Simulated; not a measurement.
**Structure search: one Sn₃Se₂ candidate**

Level of theory: DFT PBE, scalar-relativistic, plane waves, PAW. Cutoff 420 eV, Gaussian smearing, Γ-centred meshes. Cell and atoms relax first on a coarse mesh, the cell is then made exact in the group found at 0.06 to 0.08 Å, and last on a converged mesh; the steps can't lower the symmetry of their start. No spin polarisation.

This trial cell of Sn₃Se₂ was written down by chemical analogy (P4/nmm, No. 129). Its size is a guess.

```cif
data_structure
_symmetry_space_group_name_H-M 'P 1'
_symmetry_Int_Tables_number 1
_cell_length_a 4.2500
_cell_length_b 4.2500
_cell_length_c 14.8500
_cell_angle_alpha 90.000
_cell_angle_beta 90.000
_cell_angle_gamma 90.000
_cell_volume 268.23
loop_
_atom_site_label
_atom_site_type_symbol
_atom_site_fract_x
_atom_site_fract_y
_atom_site_fract_z
_atom_site_occupancy
Sn1 Sn 0.00000 0.50000 0.40000 1
Sn2 Sn 0.00000 0.50000 0.80000 1
Sn3 Sn 0.50000 0.00000 0.60000 1
Sn4 Sn 0.50000 0.00000 0.20000 1
Sn5 Sn 0.50000 0.50000 0.00000 1
Sn6 Sn 0.00000 0.00000 0.00000 1
Se1 Se 0.00000 0.50000 0.60000 1
Se2 Se 0.00000 0.50000 0.20000 1
Se3 Se 0.50000 0.00000 0.40000 1
Se4 Se 0.50000 0.00000 0.80000 1
```

Energies over the elements count from the elements' standard structures at the same level, with no fitted energy shifts. The references include grey tin.

**Question.** Where does the relaxation end?

**Answer.** The symmetry stays P4/nmm (No. 129). The volume per atom grows by 6.4 %, from 26.8 to 28.5 Å³. The shortest distance goes from 2.97 Å (Sn–Se) to 2.81 Å (Sn–Se). Conventional cell: a = 4.282 Å, c = 15.564 Å. Sn on a site of symmetry 4mm has 1 Se at 2.81 Å, 4 Se at 3.03 Å and 1 Se at 3.38 Å; around Sn on a second site of symmetry 4mm lie 1 Se at 2.83 Å and 4 Se at 3.03 Å; Sn on a site of symmetry -4m2 has 4 Sn at 3.03 Å; Se on its first site is surrounded by 1 Sn at 2.83 Å, 4 Sn at 3.03 Å and 1 Sn at 3.38 Å; Se on its second site is surrounded by 1 Sn at 2.81 Å and 4 Sn at 3.03 Å.

```xyz
10
Lattice="4.2821 0.0000 0.0000 0.0000 4.2821 0.0000 0.0000 0.0000 15.5644" Properties=species:S:1:pos:R:3 pbc="T T T"
Sn    0.0000    2.1410    6.1327
Sn    0.0000    2.1410   12.3476
Sn    2.1410    0.0000    9.4317
Sn    2.1410    0.0000    3.2168
Sn    2.1410    2.1410    0.0000
Sn    0.0000    0.0000    0.0000
Se    0.0000    2.1410    9.5126
Se    0.0000    2.1410    3.3251
Se    2.1410    0.0000    6.0517
Se    2.1410    0.0000   12.2393
```

**Question.** Give its energy and gap.

**Answer.**

- Formation energy: −0.25 eV/atom
- Gap on the 8×8×4 mesh of the 10-atom cell: 0 eV (a metal)

The last run used Gaussian smearing of 0.10 eV. Weakly bound directions are ill-defined at this level, which has no dispersion term. The reference form of Se is held partly by dispersion forces, which this level lacks. A later test with randomly moved atoms led to a structure 53 meV/atom lower, so this end is a saddle point or a shallow minimum. Another cell of the same search, in Cm, lies 53 meV/atom lower, so this cell isn't the stable form at this level.

Time and hardware: 3 of the runs behind this (PBE cell relaxation; inputs of 10 atoms) took 78 s to 12 min of wall time each, on 1 to 4 threads of Arm Neoverse V1. Launch command of the longest: `dft run input.yaml --threads 1 --pin off --max-ram 2560MiB --backend cpu --events-out ev --progress --plain --runs-dir out`. The hosts were shared, and the program was a development build.
